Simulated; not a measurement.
# BaTeMo2O9: ¹³⁷Ba nuclear quadrupole resonance

Cell: a diffraction structure from the COD, its atoms then relaxed with PBE in this cell.

```cif
data_BaTeMo2O9
_symmetry_space_group_name_H-M 'P2_1'
_symmetry_Int_Tables_number 4
_cell_length_a 5.5346
_cell_length_b 7.4562
_cell_length_c 8.8342
_cell_angle_alpha 90.000
_cell_angle_beta 90.897
_cell_angle_gamma 90.000
loop_
_atom_site_label
_atom_site_type_symbol
_atom_site_symmetry_multiplicity
_atom_site_Wyckoff_symbol
_atom_site_fract_x
_atom_site_fract_y
_atom_site_fract_z
Ba Ba 2 a 0.2732 0.7468 0.0666
Te Te 2 a 0.6236 0.5102 0.4205
Mo5 Mo 2 a 0.2219 0.2726 0.2280
Mo7 Mo 2 a 0.7856 0.9513 0.3244
O9 O 2 a 0.2905 0.4307 0.4422
O11 O 2 a 0.5379 0.7307 0.3285
O13 O 2 a 0.5541 0.5916 0.6306
O15 O 2 a 0.5069 0.3921 0.1937
O17 O 2 a 0.0157 0.4351 0.1656
O19 O 2 a 0.2185 0.1187 0.0787
O21 O 2 a 0.9661 0.1568 0.3573
O23 O 2 a 0.0177 0.7948 0.3300
O25 O 2 a 0.7090 0.9689 0.1311
```

One atom of each set is listed.

Method: Kohn–Sham DFT, PBE, plane waves and PAW (field gradients read without the response of the frozen cores, which leaves them typically 4 to 6 % off), scalar-relativistic, 420 eV cutoff, Γ-centred 4×3×3 k-points, Fermi–Dirac smearing 0.02 eV.

¹³⁷Ba: I = 3/2, Q = 236.0 mb (year-2017 value). Static lattice, zero field.

Question: Predict the zero-field ¹³⁷Ba lines of each site.

Answer: For I = 3/2 there is one line, ν = (|C_Q|/2)(1 + η²/3)^½.

```csv
site,atoms,V_zz (10²¹ V/m²),C_Q (MHz),η,line frequencies (MHz)
Ba,2,8.26,47.1,0.35,24.0
```

Question: And for 135Ba (I = 3/2, Q = 153.0 mb) on Ba?

Answer: C_Q scales with Q to 30.5 MHz, with lines at 15.6 MHz.

Without spin–orbit coupling (the program notes it for Ba) the gradients can shift by some per cent, and by up to a factor of two, as the program warns.

Run time: the run behind this (26 atoms in its input) took 2.1 min of wall time on one thread of Arm Neoverse V2. The command was `dft run input.yaml --threads 1 --pin off --max-ram 3072MiB --backend cpu --events-out ev --progress --plain --runs-dir out`. The host was shared, and the program was a development build.
